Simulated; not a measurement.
WGe2N4, WGe2P4, WGe2As4: one prototype (MoSi2N4-type monolayer), with N, P, As on the same site. Each was relaxed with r2SCAN in a PAW code, and the gaps are read on those cells (d direct, i indirect). Simulated, non-magnetic, generated structures, which need not be known phases.

| compound | a (Å) | gap, r2SCAN (eV) | gap, HSE06 (eV) | gap, PBE0 (eV) |
| --- | --- | --- | --- | --- |
| WGe2N4 | 2.998 | 1.39 i (Γ–M (0.12) → K) | 1.73 i (Γ → K) | 2.38 i (Γ → K) |
| WGe2P4 | 3.530 | 0.52 d (K) | 0.73 d (K) | 1.29 d (K) |
| WGe2As4 | 3.664 | 0.51 d (K) | 0.68 d (K) | 1.24 d (K) |

From WGe2N4 to WGe2P4, a changes by +0.532 Å and the HSE06 gap by -1.01 eV. From WGe2P4 to WGe2As4, a changes by +0.134 Å and the HSE06 gap by -0.05 eV.

No spin-orbit coupling is included; it can move band edges with weight on the heavy atoms by tenths of an eV.

Where an edge lies off the special points, it is a point of the mesh or the k point where a search put PBE's edge or least direct gap, reused for the other functionals, whose own edges may lie a little apart.

The meshes of the hybrids are coarse, so their gaps aren't converged to the digits shown.

For some runs the program warns that the potential is rough where the density is thin, which bears on the empty states there.

Time and hardware: 18 timed runs behind this (inputs of 7 atoms) needed 12 s to 12 min of wall time each (median 65 s), on 4 threads of various AMD EPYC, Arm Neoverse and Intel Xeon processors. The hosts were shared with other jobs. The program was a development build.
